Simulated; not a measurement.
All numbers below come from DFT PBE, scalar-relativistic, plane waves, PAW. Cutoff 420 eV, Γ-centred meshes of about 0.25 Å⁻¹ or finer for metals and 0.3 Å⁻¹ for insulators (2π included), Gaussian smearing. No spin polarisation.

All energies are static (0 K, no zero-point motion).

Two forms of K₂In₂Ag₃ were relaxed alike.

A.

```yaml
crystal:
  lattice:
    - [5.72876, 0.00000, 0.00000]
    - [-2.86438, 4.96125, 0.00000]
    - [0.00000, 0.00000, 6.41585]
  atoms:
    - { symbol: K, position: [0.33333, 0.66667, 0.00000] }
    - { symbol: K, position: [0.66667, 0.33333, 0.00000] }
    - { symbol: In, position: [0.00000, 0.00000, 0.26926] }
    - { symbol: In, position: [0.00000, 0.00000, 0.73074] }
    - { symbol: Ag, position: [0.50000, 0.00000, 0.50000] }
    - { symbol: Ag, position: [0.00000, 0.50000, 0.50000] }
    - { symbol: Ag, position: [0.50000, 0.50000, 0.50000] }
```

B.

```yaml
crystal:
  lattice:
    - [5.61479, 0.00000, 0.00000]
    - [-2.80739, 4.86255, 0.00000]
    - [0.00000, 0.00000, 8.16941]
  atoms:
    - { symbol: K, position: [0.00000, 0.00000, 0.72003] }
    - { symbol: K, position: [0.00000, 0.00000, 0.19961] }
    - { symbol: In, position: [0.33333, 0.66667, 0.85476] }
    - { symbol: In, position: [0.66667, 0.33333, 0.85476] }
    - { symbol: Ag, position: [0.50000, 0.00000, 0.50611] }
    - { symbol: Ag, position: [0.00000, 0.50000, 0.50611] }
    - { symbol: Ag, position: [0.50000, 0.50000, 0.50611] }
```

Problem. Which form is favoured at zero pressure, and by what margin per atom?

Solution. A is lower, by 78 meV/atom. A has space group P6/mmm (No. 191), 26.1 Å³/atom and no gap on its mesh; B has space group P6mm (No. 183), 31.9 Å³/atom and no gap. Counting all near atoms (those within 1.25 times the shortest distance at each site; a plus sign parts nearer from farther groups; a slash parts the counts of unlike sites), A has K 15, In 8, Ag 4+4 and B has K 12+1/14, In 9, Ag 4+4. The denser one is the lower, and pressure would at first widen the difference. In A, around K lie 3 K at 3.31 Å, 6 Ag at 3.61 Å and 6 In at 3.73 Å; In is surrounded by 1 In at 2.96 Å, 6 Ag at 3.22 Å, 1 In at 3.46 Å and 6 K at 3.73 Å; around Ag lie 4 Ag at 2.86 Å, 4 In at 3.22 Å and 4 K at 3.61 Å. In B, around K on its first site lie 6 Ag at 3.31 Å, 6 In at 3.42 Å, 1 K at 3.92 Å and 1 K at 4.25 Å; In is surrounded by 3 In at 3.24 Å, 3 Ag at 3.28 Å, 3 K at 3.42 Å and 3 K at 4.29 Å; Ag is surrounded by 4 Ag at 2.81 Å, 2 In at 3.28 Å, 2 K at 3.31 Å and 2 K at 3.76 Å; 1 more site not described. Both come from trial cells of a structure search.

With atoms moved at random, A came back. B had no clear such test and can be a saddle point.

Wall-clock times, where recorded: PBE cell relaxation (2 runs, 7 atoms), 60 s to 1.8 min each on one thread; PBE phonon run, 10 min on 3 threads. They ran on Arm Neoverse V1. Launch command of the longest: `dft run input.yaml --threads 3 --pin off --max-ram 7680MiB --backend cpu --events-out ev --progress --plain --runs-dir out`. The times give a sense of scale, and aren't a controlled comparison. The hosts were shared, and the program was a development build.
